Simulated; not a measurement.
Ga4Sb3As: balancing the decomposition

Method: DFT PBE, scalar-relativistic, plane waves, PAW. All cells share a 420 eV cutoff and Γ-centred k meshes spaced at most about 0.3 Å⁻¹ (about 0.25 or finer for metals, 2π included). No spin polarisation.

The zero of energy is the elements' standard structures at the same level; no fitted shifts are applied.

All energies are static (0 K, no zero-point motion). For metals, differences of a few meV/atom aren't resolved. Spin–orbit coupling, which can matter for Sb, is left out. The reference form of As is held partly by dispersion forces, which this level lacks.

A trial structure of Ga4Sb3As (reached from: Sb and As ordered on zinc blende sites; relaxed: space group P-43m (No. 215), a = 6.099 Å) has a formation energy of -0.191 eV/atom. At its composition the lowest mixture among the elements and 8 reference phases computed alike (others may be missing) consists of these:

| phase | source | ΔE_f (eV/atom) |
| --- | --- | --- |
| GaAs (F-43m) | COD | -0.352 |
| GaSb (F-43m) | COD | -0.166 |

Task: Write the balanced decomposition and find its energy per atom, per formula unit and per mole of formula units.

Result: Balancing Ga, Sb and As gives Ga4Sb3As → GaAs + 3 GaSb. The left side holds 8 atoms, and the products take 2/8 (GaAs) and 6/8 (GaSb) of them. The mixture therefore lies at 2/8 × (-0.352) + 6/8 × (-0.166) = -0.213 eV/atom. The reaction energy is -0.213 − (-0.191) = -0.022 eV/atom. Times 8 atoms that is -0.176 eV per Ga4Sb3As, and times 96.485 it is -17 kJ per mole of Ga4Sb3As. Decomposition is downhill, so the trial structure is unstable against this mixture. A margin this small is within the errors of the functional.
